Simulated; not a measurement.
## A series in volume ratio on YSb

Plane-wave density functional theory, PAW datasets, Gaussian smearing 0.05 eV: equation of state, the given cell scaled in volume with shape and atoms relaxed at each volume. The results are calculated, by an electronic-structure code.

The cell before it is scaled or strained (space group P6_3/mmc, No. 194):
```
CELL_PARAMETERS angstrom
5.21390 0.00000 0.00000
-2.60700 4.51540 0.00000
0.00000 0.00000 6.04500
ATOMIC_POSITIONS crystal
Y 0.66670 0.33330 0.06260
Y 0.33330 0.66670 0.56260
Sb 0.66670 0.33330 0.56260
Sb 0.33330 0.66670 0.06260
```

Settings of every row: paw set soft_2; functional PBEsol; spin treatment none; moment partition spheres; spin axis none; wave cutoff 420 eV; k mesh 8x8x4; symmetry use detected.

Atom hubbard u: 0 on all atoms.

Limits: the cell comes from a prototype or a list of computed structures and needn't be the stable phase.

| row | volume ratio | V (Å³/atom) | energy above given cell (meV per atom) | pressure (GPa) |
| --- | --- | --- | --- | --- |
| 1 | 0.96 | 34.157 | 9.3 | 2.174 |
| 2 | 0.98 | 34.868 | ? | ? |
| 3 | 1 | 35.58 | 0 | 0.002 |
| 4 | 1.02 | 36.291 | 2.11 | -0.918 |
| 5 | 1.04 | 37.003 | 8.13 | -1.768 |

Question: what energy above given cell and pressure should row 2 give?

Worked fit of energy above given cell. Take u = (V_r/V)^(2/3) − 1 with V_r = 35.935 Å³ an atom, which is twice the finite (Eulerian) strain; such expansions in the strain, on which the Birch-Murnaghan equation of state is built, carry the rest volume and the bulk modulus. The shown rows have u = 0.03441, 0.00664, -0.00655, -0.01934. Least squares give energy above given cell = 0.537 − 159.84 × u + 12045.1 × u² meV per atom; a straight line predicts inner rows, each left out in turn, worse (root mean square 5.3 against 0.019 meV per atom). The rows lie off it by 0.00, -0.01, 0.01, 0.00. Its lowest point lies at u = 0.0066, or V = 35.58 Å³ an atom, and the curvature there gives the bulk modulus with shape and atoms relaxed, B = (4/9)(1 + u)² E″(u)/V = 48.9 GPa. The withheld row has u = 0.0203, so the fit gives 0.537 − 159.84 × (0.0203) + 12045.1 × (0.0203)² = 2.26 meV per atom.

The calculation gave 2.25 meV per atom. The fit lies 0.01 meV per atom (0.11 % of the column's range) above it, one unit of the last digit.

Worked fit of pressure. Take u = (V_r/V)^(2/3) − 1 with V_r = 35.935 Å³ an atom, which is twice the finite (Eulerian) strain; such expansions in the strain, on which the Birch-Murnaghan equation of state is built, carry the rest volume and the bulk modulus. The shown rows have u = 0.03441, 0.00664, -0.00655, -0.01934. Least squares give pressure = −0.47 + 70.529 × u + 182.72 × u² GPa; a straight line predicts inner rows, each left out in turn, worse (root mean square 0.082 against 0.012 GPa). The rows lie off it by 0.001, -0.004, 0.006, -0.002 (root mean square 0.0038 GPa). The pressure vanishes at u = 0.0066, or V = 35.58 Å³ an atom, and there the bulk modulus with shape and atoms relaxed is B = −V dP/dV = (2/3)(1 + u) dP/du = 48.9 GPa. The withheld row has u = 0.0203, so the fit gives −0.47 + 70.529 × (0.0203) + 182.72 × (0.0203)² = 1.037 GPa.

The calculation gave 1.02 GPa. The fit lies 0.017 GPa (1.7 % of the value, 0.43 % of the column's range) above it; its largest miss of a shown row is 0.006 GPa.

Wall time of the runs with 4 atoms in the input, where recorded: PBEsol fixed-volume relaxation (4 runs), 8.3 to 14 s each; PBEsol single point, 23 s. They ran on 4 threads (processor not recorded). Launch command: `dft run input.yaml --threads 4 --pin off --max-ram 4096MiB --backend cpu --events-out ev --progress --plain --runs-dir out`. Each time covers all that its run computed. The program was a development build.
